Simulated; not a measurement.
## In4SbN3 (ordering on zincblende): the band gap by level of theory

All numbers come from an electronic-structure code. Simulation only: non-magnetic, and no claim that this is the phase found in nature.

The cell is In4SbN3 as one 8-atom ordering (I-42m) on the zincblende lattice; cell and atoms were relaxed with r2SCAN. The symmetry is I-42m (No. 121, tetragonal); a = 5.465 Å, c = 10.335 Å in the conventional setting, 19.29 Å³ an atom. N is surrounded by 4 In at 2.25 Å; In is surrounded by 3 N at 2.19–2.25 Å and 1 Sb at 2.69 Å; N is surrounded by 4 In at 2.19 Å; Sb is surrounded by 4 In at 2.69 Å.

```cif
data_structure
_symmetry_space_group_name_H-M 'I-42m'
_symmetry_Int_Tables_number 121
_cell_length_a 5.4651
_cell_length_b 5.4651
_cell_length_c 10.3355
_cell_angle_alpha 90.000
_cell_angle_beta 90.000
_cell_angle_gamma 90.000
_cell_volume 308.69
loop_
_atom_site_label
_atom_site_type_symbol
_atom_site_symmetry_multiplicity
_atom_site_Wyckoff_symbol
_atom_site_fract_x
_atom_site_fract_y
_atom_site_fract_z
_atom_site_occupancy
N1 N 4 d 0.50000 0.00000 0.25000 1
In1 In 8 i 0.29073 0.70927 0.14259 1
N2 N 2 b 0.50000 0.50000 0.00000 1
Sb1 Sb 2 a 0.00000 0.00000 0.00000 1
```

Relaxed lattice by functional, symmetry kept:
```tsv
functional	k mesh	a (Å)	c (Å)	volume (Å³/atom)
PBE	6×6×6	5.526	10.432	19.91
r2SCAN	6×6×6	5.465	10.335	19.29
```

Band edges at fixed r2SCAN geometry:

| level | k mesh | gap (eV) | kind | edges | least direct gap (eV) | rough cost |
| --- | --- | --- | --- | --- | --- | --- |
| PBE | 6×6×6 | 0 | – | – | – | 50 core-seconds |
| PBE+SOC | 6×6×6 | 0.04 | direct | Γ | 0.04 | 4 core-minutes |
| r2SCAN | 6×6×6 | 0 | – | – | – | 50 core-seconds |

All runs use a smearing of 0.02 eV.
Wave cutoffs: 420 eV, 500 eV (r2SCAN).
Costs come from shared machines and give only the order; PBE's includes the band path. The runs had 4 threads of Arm Neoverse V2, with other jobs on the host.

With r2SCAN the gap closes, the bands meeting at Γ. The PBE+SOC gap is direct at Γ: 0.04 eV. (With 0.02 eV of smearing so small a gap leaves both edges partly filled, and it could close between the points sampled.) With so small a gap spin-orbit coupling can invert the bands, which the size of the gap doesn't show: the edges may have crossed and parted again.

The levels disagree on the kind of gap: direct with PBE+SOC; zero gap with PBE, r2SCAN.

Only the levels marked +SOC include spin-orbit coupling.
